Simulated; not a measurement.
## Zr$_{2}$SnSb$_{3}$: single run

The input file (plane waves):

```yaml
crystal:
  lattice:
    - [4.12276172, -0.05194998, 0.13490268]
    - [-0.05194998, 4.08064295, -0.15335799]
    - [0.29775198, -0.33848623, 8.72098166]
  atoms:
    - { symbol: Sn, position: [0.005912, 0.020285, 0.006363] }
    - { symbol: Zr, position: [0.009716, 0.498298, 0.726839] }
    - { symbol: Zr, position: [0.51728, 0.018025, 0.263606] }
    - { symbol: Sb, position: [0.487782, 0.500306, 0.992712] }
    - { symbol: Sb, position: [0.957801, 0.521052, 0.394242] }
    - { symbol: Sb, position: [0.484475, 0.997652, 0.613996] }
kpoints:
  mp_grid: { grid: [5, 5, 2], shift: [0.5, 0.0, 0.0] }
magnetization:
  spin_polarized: false
scf:
  occupations: { method: fermi_dirac }
hamiltonian:
  pseudopotentials: { kind: paw }
  xc: pbesol
basis:
  ecutwfc: "36.7 Ry"
output:
  forces: true
  stress: true
  eigenvalues: true
accuracy: high
```

The command:

```bash
dft run input.yaml --threads 1 --pin off --max-ram 2560MiB --backend cpu --events-out ev --progress --plain --runs-dir out
```

Origin of the cell: a known structure type with other elements, at an estimated volume, so it need not be a known compound.

The smearing width isn't typed, so it takes its default of 0.1 eV.

Output (shortened):

```
SCF iter   1: F=—  HF=-33434.317495 eV  Δρ=4.50e-3  dr2=3.50e-2
SCF iter   2: F=—  HF=-33434.311101 eV  Δρ=2.34e-3  dr2=9.32e-3
SCF iter   3: F=—  HF=-33434.309694 eV  Δρ=4.96e-4  dr2=7.42e-4
SCF iter   4: F=—  HF=-33434.309586 eV  Δρ=1.42e-4  dr2=7.13e-5
SCF iter   5: F=—  HF=-33434.309581 eV  Δρ=6.00e-5  dr2=1.61e-5
SCF iter   6: F=—  HF=-33434.309579 eV  Δρ=1.68e-5  dr2=1.47e-6
SCF iter   7: F=—  HF=-33434.309579 eV  Δρ=5.10e-6  dr2=1.29e-7
SCF iter   8: F=-33434.309579 eV  HF=-33434.309579 eV  Δρ=2.16e-6  dr2=1.61e-8
SCF iter   9: F=—  HF=-33434.309579 eV  Δρ=6.50e-7  dr2=1.95e-9
SCF iter  10: F=—  HF=-33434.309579 eV  Δρ=1.96e-7  dr2=1.11e-10
SCF iter  11: F=-33434.309579 eV  HF=-33434.309579 eV  Δρ=8.24e-8  dr2=2.86e-11
SCF 1 converged in 11 iterations: F = -33434.309579 eV  dr2 = 2.86e-11
SCF converged after 11 iterations
Free energy (F): -33434.309579 eV
Harris-Foulkes:  -33434.309579 eV  (|F-HF|=2.18e-11)
Internal energy: -33434.230511 eV  (E = F + TS)
E sigma→0 (E₀):  -33434.270045 eV
Entropy (-TS):   -0.079068 eV (-13.178 meV/atom)
Fermi energy:    12.701952 eV
--- Per-component energies (eV) ---
  E_band       = -652.354683
  E_kinetic    = 1479.311573
  E_local      = -6401.671749  (includes V_loc(G=0)·N_el)
  E_nonlocal   = 1229.461869
  E_hartree    = 2911.034588
  E_xc         = -1114.827778
  E_vxc        = -770.828426  (∫ρ·V_xc dr)
  E_paw        = -23370.445295  (= ΣΔE_a)
  E_vpaw       = -2010.697199  (= ΣTr[D̂ρ^β])
  E_aug_tail   = 0.000015  (compensation charges beyond the density's cutoff)
  E_ewald      = -8168.705586
  E_core_change = 1.611852  (= ΣΔE_core)
  E_smearing   = -0.079068  (= −TS)
  Σ components = -33434.309579   (vs F -33434.309579, Δ=0.00e0)
--- Forces (eV/Å), atoms counted from 1 ---
  atom   1  Sn    -0.207368    -0.523781    -0.364469
  atom   2  Zr    -0.726394     0.191974     0.942971
  atom   3  Zr    -1.044079    -0.353984     0.109101
  atom   4  Sb     0.634149     0.549920     0.083677
  atom   5  Sb     0.707967     0.280100    -0.693631
  atom   6  Sb     0.635725    -0.144230    -0.077649
  max |Σ_I F_I| component: 8.47e-7 eV/Å
--- Stress (GPa, compression-positive) ---
       -2.575484       2.439504      -2.505358
        2.439504      -2.104154       2.870133
       -2.505358       2.870133      -1.315940
  P = ⅓ Tr σ = -1.9985 GPa (-19.985 kbar)
```

Caveats: no moments, though an odd count or open d shells may carry them; no spin-orbit coupling, though heavy elements are present; the k mesh is coarse if the cell is a metal.

Time: 29 s on 1 thread of Arm Neoverse V1, with other jobs on the host, peak memory 0.51 GiB, from the program's own first density.
